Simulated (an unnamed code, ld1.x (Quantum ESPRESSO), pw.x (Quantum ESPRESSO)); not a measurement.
**From atom to crystal: ultrasoft potential for rhodium (Rh)**

- Element: Rh
- Generator: ld1.x (Quantum ESPRESSO) 7.5
- Type: ultrasoft
- Functional: PBEsol
- Relativity: scalar-relativistic
- Frozen core: [Kr]
- Valence charge: 9
- Reference configuration: 4d8 5s1 5p0
- Partial waves: 5s (bound): rcut 3.02, rcutus 3.74 bohr; 5s channel at 3.2 Ry: rcut 3.02, rcutus 3.74 bohr; 5p (bound, empty): rcut 3.44, rcutus 3.80 bohr; 5p channel at 1.75 Ry: rcut 3.44, rcutus 3.80 bohr; 4d (bound): rcut 1.86, rcutus 2.04 bohr; 4d channel at -0.15 Ry: rcut 1.86, rcutus 2.04 bohr
- Local potential: all-electron potential smoothed inside 2.84 bohr (lloc = -1)
- Core correction: none
- Augmentation charge: PSQ, radius 1.98 bohr

Crystal test: bcc Rh in pw.x 7.5, no spin, 15³ k-points, Fermi–Dirac smearing 0.01 Ry, cutoffs 50/400 Ry. The reference is all-electron LAPW (unnamed code) with the same functional, mesh and smearing; V0 and B0 come from Birch–Murnaghan fits to the pressures at five volumes. Errors are pseudo minus all-electron; Δ is the rms difference of the E(V) curves that follow from these fits, minima aligned, over ±6 % about the mean V0. Mesh and smearing are coarse, so the numbers serve the comparison and aren't converged zero-temperature values; the lattice is a test structure that the element need not adopt.

All-electron: a0 = 3.032 Å (V0 = 13.94 Å³/atom), B0 = 264.3 GPa.

Problem. How far does the potential miss the all-electron equation of state?

Solution. mean pressure error (GPa): +17.88. The pressure does not cross zero within the volumes sampled, so no fit is given. The largest radius (3.80 bohr) exceeds half the bond length (2.48 bohr), so the spheres overlap, which is one possible source of error among others. This is a poor potential for the solid. Atomic configuration tests: 1 of 7 tests not solved or not reliable.

```tsv
V (Å³/atom)	P all-electron (GPa)	P pseudo (GPa)
13.245	15.36	38.17
13.593	7.06	27.10
13.942	-0.07	17.52
14.291	-6.19	9.25
14.639	-11.44	2.10
```

Problem. At the middle volume, how do free energy and pressure move when the wave cutoff is lowered (ecutrho held at 400 Ry)?

Solution.

```tsv
cutoff (Ry)	shift of F (meV/atom)	shift of P (GPa)
22	+308.7	-28.11
30	+50.3	-0.17
40	+6.8	-0.81
```

Input at the middle volume:

```
&control
  calculation='scf', prefix='x', pseudo_dir='./', outdir='./tmp', tstress=.true., disk_io='none'
/
&system
  ibrav=0, nat=1, ntyp=1, ecutwfc=50, ecutrho=400, nbnd=12,
  occupations='smearing', smearing='fd', degauss=0.01
/
&electrons
  conv_thr=1e-09, mixing_beta=0.4, electron_maxstep=70
/
ATOMIC_SPECIES
Rh 1.0 Rh.UPF
CELL_PARAMETERS angstrom
  -1.51619489 1.51619489 1.51619489
  1.51619489 -1.51619489 1.51619489
  1.51619489 1.51619489 -1.51619489
ATOMIC_POSITIONS crystal
Rh 0.0000 0.0000 0.0000
K_POINTS automatic
15 15 15 0 0 0
```

```bash
pw.x < Rh.scf.in > Rh.scf.out
```

Lines of the output:

```
Message from routine setup:
     using ibrav=0 with symmetry is DISCOURAGED, use correct ibrav instead
     lattice parameter (alat)  =       4.9627  a.u.
     unit-cell volume          =      94.0853 (a.u.)^3
     number of electrons       =         9.00
     number of Kohn-Sham states=           12
     kinetic-energy cutoff     =      50.0000  Ry
     charge density cutoff     =     400.0000  Ry
     scf convergence threshold =      1.0E-09
     Exchange-correlation= PBESOL
     number of k points=   120  Fermi-Dirac smearing, width (Ry)=  0.0100
     iteration #  1     ecut=    50.00 Ry     beta= 0.40
     total energy              =     -45.95135884 Ry
     estimated scf accuracy    <       0.07959054 Ry
     iteration #  2     ecut=    50.00 Ry     beta= 0.40
     total energy              =     -45.96289500 Ry
     estimated scf accuracy    <       0.00187789 Ry
     iteration #  3     ecut=    50.00 Ry     beta= 0.40
     total energy              =     -45.96294795 Ry
     estimated scf accuracy    <       0.00046928 Ry
     iteration #  4     ecut=    50.00 Ry     beta= 0.40
     total energy              =     -45.96295789 Ry
     estimated scf accuracy    <       0.00000124 Ry
     iteration #  5     ecut=    50.00 Ry     beta= 0.40
     total energy              =     -45.96295882 Ry
     estimated scf accuracy    <       0.00000038 Ry
     iteration #  6     ecut=    50.00 Ry     beta= 0.40
     total energy              =     -45.96295884 Ry
     estimated scf accuracy    <          8.3E-09 Ry
     iteration #  7     ecut=    50.00 Ry     beta= 0.40
     the Fermi energy is    15.4009 ev
!    total energy              =     -45.96295884 Ry
     estimated scf accuracy    <          4.4E-10 Ry
     smearing contrib. (-TS)   =      -0.00876888 Ry
     The total energy is F=E-TS. E is the sum of the following terms:
     one-electron contribution =       8.47036469 Ry
     hartree contribution      =       5.39766196 Ry
     xc contribution           =      -8.38102229 Ry
     ewald contribution        =     -51.44119432 Ry
     convergence has been achieved in   7 iterations
          total   stress  (Ry/bohr**3)                   (kbar)     P=      175.21
     Message from routine punch:
     Nothing written, as per user request (disk_io='none')
```

The run at the middle volume (120 k-points, 7 iterations) took about 9.1 s on one core of a shared host (Neoverse-V2, 96 threads, 742 GiB, load 42).
